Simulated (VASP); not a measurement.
Runs of VASP 6.6.1 on CuO. It takes space group F-43m (No. 216, cubic). Conventional cell: a = 4.655 Å, b = 4.655 Å, c = 4.655 Å, α = 90.00°, β = 90.00°, γ = 90.00°. Cu (site symmetry -43m) has 4 O at 2.02 Å as nearest neighbours. O (site symmetry -43m) is surrounded by 4 Cu at 2.02 Å. Measurements of this composition are mostly on another form, of space group No. 15.

```tsv
task	level	cell	k mesh	cutoff (eV)	smearing	grid for exact exchange (PRECFOCK)	exchange at q = 0	optimiser	mesh quality	gap on the mesh (eV)	pressure (GPa)	relaxed volume (Å³/atom)
relaxation of cell and atoms	r2SCAN50	relaxed	5 × 5 × 5	600	gaussian 0.05 eV	Normal	truncated	-	coarse	none	-0.2	(a)
relaxation of the atoms	r2SCAN	atoms relaxed from: atoms moved at random, drawn with an rms of 0.15 Å	7 × 7 × 7	520	gaussian 0.05 eV	-	-	LBFGS	not flagged	none	-14.5	-
relaxation of cell and atoms	r2SCAN+rVV10	relaxed	10 × 10 × 10	600	gaussian 0.05 eV	-	-	-	not flagged	none	-0.1	11.05
relaxation of cell and atoms	TPSS	relaxed	10 × 10 × 10	600	gaussian 0.05 eV	-	-	-	not flagged	none	0.0	11.48
```

Alike in all rows: potentials or basis VASP PAW PBE potentials, release 64 (Cu, O); no spin polarisation.

Question: Estimate the missing entries.

Answer: (a) 10.80.

Caveats: some runs use coarse meshes; the PAW data sets were made with another functional, which shifts forces and pressure a little; an odd number of electrons without spin polarisation forces a metal; a magnetic or distorted state may lie lower; the run has no spin polarisation; semilocal functionals often make such compounds metallic where correlation or magnetic order opens a gap, which also shifts bond lengths (some runs).

A gap of «none» marks a metal or a gap under the smearing width.

Time and hardware: 4 timed runs behind this (inputs of 2 atoms) needed 2.5 to 23 min of wall time each, on one MPI rank of Intel Xeon Platinum 8488C (Sapphire Rapids). Of these: TPSS cell relaxation, 2.5 min; r2SCAN relaxation, 13 min; r2SCAN50 cell relaxation, 23 min. Launch command of the longest: `mpirun -np 1 vasp_std > vasp.out`. This isn't a like-for-like benchmark. The hosts were shared, so the times are rough.
